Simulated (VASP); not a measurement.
Crystal: SmS.

```
Sm S
1.0
     4.02146    0.00000    0.00000
    -2.01073    3.48268    0.00000
     0.00000    0.00000    3.92474
Sm S
1 1
Direct
  0.00000 0.00000 0.00000
  0.66667 0.33333 0.50000
```

Measurements of this composition are mostly on another form, of space group No. 225.

Base run:

| Property | Result |
| --- | --- |
| Program | VASP 6.6.1 |
| Functional | r2SCAN |
| Potentials or basis | VASP PAW PBE potentials, release 64 (Sm, S) |
| Cutoff | 520 eV |
| k mesh | 6 × 6 × 5 |
| Occupations | gaussian, width 0.05 eV |
| Spin | collinear spin, random start |
| Starting moments | [4.9, 0.0] μB |
| Hubbard terms | Sm f U = 6 eV |

Its results: band gap on the k mesh 0.19 eV, direct; pressure -0.8 GPa; net moment 6.00 μB per cell; site moments Sm +5.66; S -0.07 μB.

Problem. The run is repeated on the same cell with these changes: spin from collinear spin, random start to collinear spin, ferromagnetic start; moments at the start from [4.9, 0.0] to [5.0, 0.0]. What comes out?

Solution. Band gap on the k mesh none (metal or under the smearing width); pressure -6.6 GPa; net moment 6.00 μB per cell; site moments Sm +5.32; S -0.07 μB.

Caveats: the magnetic or orbital state may not be the lowest; the PAW data sets were made with another functional, which shifts forces and pressure a little; spin-orbit coupling is left out, which moves the levels of the heavy elements; an odd mesh through Γ misses points on the zone boundary, where band edges often lie (some runs).

Timing: of two timed runs behind this (r2SCAN+U single point; inputs of 2 atoms), the shorter took 3 min of wall time and the longer 3.1 min, on one MPI rank of Intel Xeon 6975P-C (Granite Rapids). Launch command: `mpirun -np 1 vasp_std > vasp.out`. The hosts were shared, so the times are rough.
